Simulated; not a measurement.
**What DFT gives for LaNi$_{2}$**

```
La Ni
1.0
     0.00000    3.71038    3.71038
     3.71038    0.00000    3.71038
     3.71038    3.71038    0.00000
La Ni
2 4
Direct
  0.00000 0.00000 0.00000
  0.25000 0.25000 0.25000
  0.62500 0.62500 0.62500
  0.12500 0.62500 0.62500
  0.62500 0.62500 0.12500
  0.62500 0.12500 0.62500
```

The numbers come from plane-wave PAW DFT: PBE, no spin polarisation, 420 eV, 8×8×8 Γ-centred k points, fermi-dirac occupations (width 0.0418 eV). Nothing was relaxed.

**Stress.** The pressure is -1.8 GPa (compression positive), so with the atoms held at these fractions the cell would first shrink.
**Formation energy.** -0.31 eV an atom against the elements' usual phases (free molecules for gases, crystals otherwise, with no correction for O₂ or N₂), so it is bound against them; other compounds may still compete. Relaxing would lower it.
**Charges.** Bader charges in e: La +1.07, Ni -0.54. In the mean La gives up most and Ni takes most.
**Electronic structure.** It is a metal, with about 3.7 states/eV a cell as the mean within 0.25 eV of the Fermi level, mostly Ni d (49 %), La d (24 %) and La s (14 %).
**Contacts.** Ni–Ni at 2.62 Å: least valence density 0.27 e/Å³ and ELF 0.30 there. La–Ni at 3.08 Å: least valence density 0.18 e/Å³ and ELF 0.18 there. La–La at 3.21 Å: least valence density 0.15 e/Å³ and ELF 0.06 there. Both are smooth PAW fields, read partly inside the augmentation spheres.

Origin: a known structure type with other elements, at an estimated volume, so it need not be a known compound. Caveats: no spin polarisation, so a magnetic state may lie lower; f levels without a U or exact exchange are poorly placed.

The run behind this (6 atoms in its input) took 51 s of wall time on one thread (processor not recorded). The program was a development build.
